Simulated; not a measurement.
Stackings of close-packed layers of TaC (capitals for Ta, lower case for the other element), each relaxed to a stress under 0.05 GPa; energies count from the stacking AcBaCb (Fm-3m).

Method: DFT PBE, scalar-relativistic, plane waves, PAW.

Cutoff 420 eV, Gaussian smearing of 0.10 eV, energies at zero smearing, symmetry of each start kept, no spin polarisation.

```csv
start,atoms,k mesh,excess energy (meV/atom),excess energy on a denser mesh (meV/atom),spacing of like layers (Å),a (Å),denser mesh
AbAc,4,12×12×9,348.6,349.2,2.775,3.135,21×21×18
AcBaCaBcAcBc,12,12×12×3,48.5,48.9,2.650,3.123,21×21×6
AcBaCbAcBaCaBc,14,12×12×3,11.4,11.5,2.611,3.147,21×21×6
AcBcAbCaBaCaBc,14,12×12×3,48.2,47.5,2.643,3.128,21×21×6
AcBcAcBcAcBcAbCaBc,18,12×12×2,67.8,-,2.647,3.126,-
```

Zero in every row: gap on the mesh (eV).

Spin-orbit coupling is left out, which matters for the bands of heavy elements.

Small energy differences in metals hang on the k mesh (about 10 mJ/m² or 1 to 2 meV/atom on the mesh of the relaxation).

Cost: 5 runs of about 47 core-minutes in all, on Arm Neoverse N1 (shared hosts).